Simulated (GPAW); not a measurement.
CuO:

```
CELL_PARAMETERS angstrom
3.17953 0.00000 0.00000
-1.58977 2.75356 0.00000
0.00000 0.00000 4.43149
ATOMIC_POSITIONS crystal
Cu 0.00000 0.00000 0.00000
Cu 0.00000 0.00000 0.50000
O 0.33333 0.66667 0.25000
O 0.66667 0.33333 0.75000
```

Measurements of this composition are mostly on another form, of space group No. 15.

Base run:

| Item | Value |
| --- | --- |
| Program | GPAW 26.7.0 |
| Functional | PBEsol |
| Potentials or basis | PAW data sets generated in the run's folder for this functional |
| Cutoff | 800 eV |
| Basis | pw |
| k mesh | 7 × 7 × 5 |
| Occupations | fermi-dirac, width 0.05 eV |
| Spin | no spin polarisation |
| Hubbard terms | Cu d U = 3 eV |

Its results: pressure -2.4 GPa.

Question: After a change of settings the same cell gave: pressure -2.8 GPa. Which change was it?
A. hubbard terms from Cu d U = 3 eV to Cu d U = 1 eV
B. k mesh from 7 × 7 × 5 to 8 × 8 × 5; hubbard terms from Cu d U = 3 eV to none
C. hubbard terms from Cu d U = 3 eV to Cu d U = 4 eV

Answer: C.

Caveats: the run has no spin polarisation; U without spin polarisation on a metal has little footing.

Not every run made on this cell is shown here.

Wall-clock times with 4 atoms in the input: PBEsol single point, 61 s on one thread of Arm Neoverse V2; PBEsol+U band structure (6 runs), 2.3 to 2.5 min each on one thread of Arm Neoverse V1. Each time covers all that its run computed. The hosts were shared, so the times are rough.
